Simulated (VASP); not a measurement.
The system is GeSe2.

```
Ge Se
1.0
     4.71268    0.00000    0.00000
    -2.35634    4.08130    0.00000
     0.00000    0.00000    8.05532
Ge Se
2 4
Direct
  0.33333 0.66667 0.25000
  0.66667 0.33333 0.75000
  0.33333 0.66667 0.75000
  0.66667 0.33333 0.25000
  0.00000 0.00000 0.25000
  0.00000 0.00000 0.75000
```

The cell was built by a generator and needn't be a form met in nature.

```yaml
Program: VASP 6.6.1
Task: relaxation of cell and atoms
Functional: PBE
Potentials_or_basis: VASP PAW PBE potentials, release 64 (Ge_d, Se)
Cutoff: 520 eV
k_mesh: 4 × 4 × 2
Occupations: gaussian, width 0.15 eV
Spin: no spin polarisation
```

At the start: pressure 8.4 GPa; volume 25.82 Å³/atom.

Where does the relaxation end?

Over 17 steps the energy falls by 433.6 meV/atom and the volume is 22.49 Å³/atom (-12.9 %); space group P6_3/mmc (No. 194, to 0.05 Å).

Step by step:
```csv
step,energy change (eV),largest force (eV/Å),pressure (GPa),volume (Å³)
1,0.0000,0.0000,8.37,154.93
2,-0.5538,0.0000,-4.74,186.32
3,-0.7829,0.0000,-1.04,173.70
4,-0.8494,0.0000,-1.25,170.05
5,-1.1087,0.0000,-0.74,159.06
6,-2.3479,0.0000,0.54,136.88
7,8.4487,0.0000,74.18,91.72
8,-2.3922,0.0000,1.78,133.82
9,-2.4549,0.0000,3.07,130.27
10,-2.5554,0.0000,2.74,129.76
11,-2.5554,0.0000,2.83,129.76
12,-2.5730,0.0000,2.45,130.94
13,-2.5994,0.0000,0.20,134.50
14,-2.5998,0.0000,0.27,134.68
15,-2.6002,0.0000,-0.06,135.04
16,-2.6000,0.0000,0.34,134.88
17,-2.6013,0.0000,0.17,134.92
```

Final structure:
```yaml
crystal:
  lattice:
    - [5.13588, 0.00000, 0.00000]
    - [-2.56794, 4.44780, 0.00000]
    - [0.00000, 0.00000, 5.90643]
  atoms:
    - { symbol: Ge, position: [0.33333, 0.66667, 0.25000] }
    - { symbol: Ge, position: [0.66667, 0.33333, 0.75000] }
    - { symbol: Se, position: [0.33333, 0.66667, 0.75000] }
    - { symbol: Se, position: [0.66667, 0.33333, 0.25000] }
    - { symbol: Se, position: [0.00000, 0.00000, 0.25000] }
    - { symbol: Se, position: [0.00000, 0.00000, 0.75000] }
```

Caveat: the k mesh is coarse (spacing up to 0.39 Å⁻¹), so the values aren't converged; this functional lacks dispersion, which binds the layers, so the pressure and a relaxed spacing across them are unreliable.

Time and hardware: the PBE cell relaxation behind this (6 atoms in its input) took 5.1 min of wall time on 2 MPI ranks of Intel Xeon Platinum 8559C (Emerald Rapids). The command was `mpirun -np 2 vasp_std > vasp.out`. The host was shared with other jobs.
